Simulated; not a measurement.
All numbers below come from DFT PBE, scalar-relativistic, plane waves, PAW. Settings: cutoff 420 eV, Γ-centred meshes spaced at most about 0.3 Å⁻¹, and about 0.25 Å⁻¹ or finer for metals (2π included), Gaussian smearing. No spin polarisation.

Temperature and zero-point effects are left out.

Question: Order these relaxed structures of Si₃S₂ by energy, lowest first, with the energy over the lowest of them.
A.

```xyz
5
Lattice="3.4543 0.0000 0.0000 -1.7272 2.9915 0.0000 0.0000 0.0000 10.1312" Properties=species:S:1:pos:R:3 pbc="T T T"
Si    1.7272    0.9972    4.5257
Si    0.0000    1.9944    5.6055
Si    0.0000    0.0000    0.0000
S     1.7272    0.9972    8.8413
S     0.0000    1.9944    1.2900
```

B.

```xyz
5
Lattice="-2.4239 2.4239 3.6647 2.4239 -2.4239 3.6647 2.4239 2.4239 -3.6647" Properties=species:S:1:pos:R:3 pbc="T T T"
Si    0.0000    0.0000    4.8979
Si    0.0000    0.0000    2.4316
Si    0.0000    0.0000    0.0000
S     0.0000    2.4239    1.8324
S     2.4239    0.0000    1.8324
```

Answer: A (0 meV/atom), B (250 meV/atom). Forms: A P-3m1; B I4/mmm. Counting S atoms around Si (those within 1.25 times the shortest such distance or 1.15 times the sum of covalent radii; a plus sign parts nearer from farther groups; the shortest distance is added where it is long for a bond; a slash parts the counts of unlike sites): A has Si 3+1 from 3.8 Å/6; B has Si 4/8 from 3.0 Å. A holds Si–Si nets (shortest 2.27 Å); B holds Si–Si chains (shortest 2.43 Å). Both come from invented guesses. The lowest form computed isn't among them: it has space group P-1 (No. 2), 19.2 Å³/atom and lies 119 meV/atom below the best shown. Even the lowest of the cells shown lies +0.08 eV/atom against the elements.

Weakly bound directions are ill-defined at this level, which has no dispersion term (P-3m1), and this can change margins and order among such cells. Cells relaxed within their symmetry can be saddle points. Some candidate types were left out of the draw beforehand, so a known form may be missing.
